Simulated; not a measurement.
**Hf (diamond type): a single-point run**

Wanted: a converged single-point run for Hf (diamond type), and a check of what comes out. The structure is shown as the input types it.

Program: an electronic-structure code. Level of theory: DFT, LDA, all-electron LAPW, scalar-relativistic. These are calculated values, not measurements.

1 further run of the same task is left out (it didn't finish). Runs told in other sessions of the task aren't counted.

## Step 1: Starting point

The structure is cubic, space group Fd-3m (No. 227). The conventional cell has a = 5.004 Å, b = 5.004 Å, c = 5.004 Å, α = 90.00°, β = 90.00°, γ = 90.00°. Hf (site symmetry -43m) is surrounded by 4 Hf at 2.17 Å.

As a file:

```cif
data_structure
_symmetry_space_group_name_H-M 'P 1'
_symmetry_Int_Tables_number 1
_cell_length_a 3.5385
_cell_length_b 3.5385
_cell_length_c 3.5385
_cell_angle_alpha 60.000
_cell_angle_beta 60.000
_cell_angle_gamma 60.000
_cell_volume 31.33
loop_
_atom_site_label
_atom_site_type_symbol
_atom_site_fract_x
_atom_site_fract_y
_atom_site_fract_z
_atom_site_occupancy
Hf1 Hf 0.87500 0.87500 0.87500 1
Hf2 Hf 0.12500 0.12500 0.12500 1
```

## Step 2: Input and run

Input file input.yaml:

```yaml
crystal:
  lattice:
    - [0.0, 2.5020912573, 2.5020912573]
    - [2.5020912573, 0.0, 2.5020912573]
    - [2.5020912573, 2.5020912573, 0.0]
  atoms:
    - { symbol: Hf, position: [-0.125, -0.125, -0.125] }
    - { symbol: Hf, position: [0.125, 0.125, 0.125] }
kpoints:
  mp_grid: { grid: [11, 11, 11] }
scf:
  occupations: { method: gaussian, width: 1.0 }
  max_iter: 50
hamiltonian:
  xc: lda
  pseudopotentials: { kind: all_electron, lapw: { basis_error: 0.001 } }
output:
  forces: true
  stress: true
  eigenvalues: true
  populations: true
```

Command:

```sh
> dft run input.yaml --threads 1 --pin off --max-ram 2048MiB --backend cpu --events-out ev --progress --plain --runs-dir out
```

What happens when this is run?

The program finished normally. It gives a pressure of 107 GPa, which is large; a structure far from rest gives such values too, whatever the setting.

Look at the input: scf.occupations.method is gaussian; scf.occupations.width is 1.0. Occupations are smeared over electronvolts, wider than many features of the bands.

The test: set scf.occupations.method to fermi_dirac and scf.occupations.width to 0.05.

Timing: of two timed runs behind this (inputs of 2 atoms), the shorter took 65 s of wall time and the longer 69 s, on one thread of Arm Neoverse V1. The hosts were shared with other jobs. The program was a development build.
